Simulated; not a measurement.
## Structure optimisation: chromium, A15

These are results of DFT, PBEsol, plane waves (420 eV) with PAW, scalar-relativistic, not measurements. (PAW data from PBE, frozen cores regenerated.)

k-point mesh 6×6×6, Fermi-Dirac smearing 0.1 eV, no spin polarisation. Cell and atoms relax.

Starting structure:

```
Cr
1.0
     4.57791    0.00000    0.00000
     0.00000    4.57791    0.00000
     0.00000    0.00000    4.57791
Cr
8
Direct
  0.00000 0.00000 0.00000
  0.50000 0.50000 0.50000
  0.25000 0.00000 0.50000
  0.75000 0.00000 0.50000
  0.50000 0.25000 0.00000
  0.50000 0.75000 0.00000
  0.00000 0.50000 0.25000
  0.00000 0.50000 0.75000
```

Problem. What cell does the relaxation end in?

Solution. Pm-3n with a = 4.489 Å; 11.31 Å³ per atom against 11.99 at the start (-5.7 %).

Problem. How much energy does the relaxation gain?

Solution. 32.2 meV per atom.

Spin polarisation is off here; a magnetic state may lie lower.

Timing: the PBEsol relaxation behind this (8 atoms in its input) took 11 s (wall time) on 4 threads of Arm Neoverse V1, with a peak memory of 0.51 GiB. The host was shared, and the program was a development build.
